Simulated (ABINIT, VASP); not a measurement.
This is a calculation of BPt for VASP 6.6.1. 

The input INCAR:

```
PREC     = Accurate       # precision mode
ENCUT    = 520            # plane-wave cutoff, eV
EDIFF    = 1E-7           # SCF threshold, eV
ISMEAR   = -1             # smearing method
SIGMA    = 0.05           # smearing width, eV
LREAL    = F              # projectors in reciprocal space
LASPH    = T              # aspherical terms in the spheres
NELM     = 80             # most SCF steps
ALGO     = Normal         # electronic algorithm
ISIF     = 2              # what is computed and relaxed
LWAVE    = F              # write WAVECAR
LCHARG   = F              # write CHGCAR
GGA      = PE             # functional
NBANDS   = 14             # bands
```

Contents of KPOINTS:

```
Automatic mesh
0
Gamma
  12 12 12
```

Contents of POSCAR:

```
BPt
1.0
   -1.6113195500      1.6113195500      2.2516265200
    1.6113195500     -1.6113195500      2.2516265200
    1.6113195500      1.6113195500     -2.2516265200
B Pt
1 1
Direct
    0.5000000000      0.5000000000      0.0000000000
    0.0000000000      0.0000000000      0.0000000000
```

Potentials or basis: VASP PAW PBE potentials, release 64 (B, Pt).

The run is started by

```console
$ cat potpaw_PBE.64/B/POTCAR potpaw_PBE.64/Pt/POTCAR > POTCAR
$ mpirun -np 1 vasp_std > vasp.out
```

Task: Set up the same calculation for ABINIT 10.8.3 (patched build). Potentials or basis there: JTH PAW PBE v2.0, cutoff 435 eV.

Result: As run (cutoffs and basis follow the program's own potentials, and thresholds, step limits or extra output files can differ):

File run.abi:

```
# Pseudopotentials
pp_dirpath "./"
pseudos "B.GGA_PBE-JTH.xml, Pt.GGA_PBE-JTH.xml"

# Structure
structure "poscar:POSCAR"
natom 2

# Plane-wave basis
ecut 16.0
pawecutdg 32.0
pawxcdev 0

# k points
kptopt 1
ngkpt 12 12 12
nshiftk 1
shiftk 0.0 0.0 0.0

# Exchange and correlation
ixc 11

# Bands and occupations
nband 11
occopt 3
tsmear 0.05 eV

# SCF cycle
nstep 100
tolvrs 1.0e-9

# Output
iomode 3
prtwf 0
prtden 0
prteig 0
prtebands 0
```

File POSCAR:

```
BPt
1.0
   -1.6113195500      1.6113195500      2.2516265200
    1.6113195500     -1.6113195500      2.2516265200
    1.6113195500      1.6113195500     -2.2516265200
B Pt
1 1
Direct
    0.5000000000      0.5000000000      0.0000000000  B
    0.0000000000      0.0000000000      0.0000000000  Pt
```

Potentials or basis: JTH PAW PBE v2.0.

Command:

```sh
$ abinit run.abi > log 2>&1
```

Both were run:

|  | VASP | ABINIT |
| --- | --- | --- |
| Pressure | -0.9 GPa | -0.2 GPa |

Pressure is positive in compression.

Wall times: PBE single point in ABINIT, 55 s on one thread of Arm Neoverse V1. Each time covers all that its run computed. The hosts were shared with other jobs.
